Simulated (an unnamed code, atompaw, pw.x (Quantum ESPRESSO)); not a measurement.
**arsenic (As): does the PAW (atompaw) potential hold in the solid?**

arsenic, PAW, made with atompaw 4.2.0.5 (PBE, scalar-relativistic). Core [Ar] 3d10, reference 4s2 4p3. Waves: 4s (bound): rc 1.55 bohr; 4s channel at -0.75 Ry: rc 1.55 bohr; 4p (bound): rc 1.70 bohr; 4p channel at 0.15 Ry: rc 1.70 bohr; 4d channel at 0.05 Ry: rc 1.50 bohr. Local part: bessel scheme, radius 1.35 bohr. Core correction: smooth core density matched at 1.20 bohr. Augmentation charge: sinc compensation charge, radius 0.86 bohr; PAW radius 1.70 bohr; waves and projectors: custom rrkj vanderbiltortho.

Crystal test: bcc As in pw.x 7.5, no spin, 14³ k-points, Fermi–Dirac smearing 0.01 Ry, cutoffs 40/400 Ry. The reference is all-electron LAPW (unnamed code) with the same functional, mesh and smearing; V0 and B0 come from Birch–Murnaghan fits to the pressures at five volumes. Errors are pseudo minus all-electron; Δ is the rms difference of the E(V) curves that follow from these fits, minima aligned, over ±6 % about the mean V0. Mesh and smearing are coarse, so the numbers serve the comparison and aren't converged zero-temperature values; the lattice is a test structure that the element need not adopt.

```
V (Å³/atom)  P all-electron (GPa)  P pseudo (GPa)
     18.145                  4.42            3.83
     18.622                  1.94            1.41
     19.100                 -0.22           -0.71
     19.578                 -2.11           -2.55
     20.055                 -3.75           -4.16
```

All-electron: a0 = 3.365 Å (V0 = 19.05 Å³/atom), B0 = 81.7 GPa.

Pseudopotential: mean pressure error (GPa): -0.49; a0 (Å): 3.358; a0 error (%): -0.20; B0 error (%): +0.4; Δ (meV/atom): 2.1. The logarithmic derivative shows an extra or strongly shifted pseudo pole above the reference energy (d near 2.02 Ry).

At the middle volume, how do free energy and pressure move when the wave cutoff is lowered (ecutrho held at 400 Ry)?

| cutoff (Ry) | shift of F (meV/atom) | shift of P (GPa) |
| --- | --- | --- |
| 18 | +58.8 | -0.20 |
| 24 | +24.7 | -0.11 |
| 32 | +4.1 | -0.20 |

The 8 pw.x runs together took about 37 s on one core of a shared server CPU.
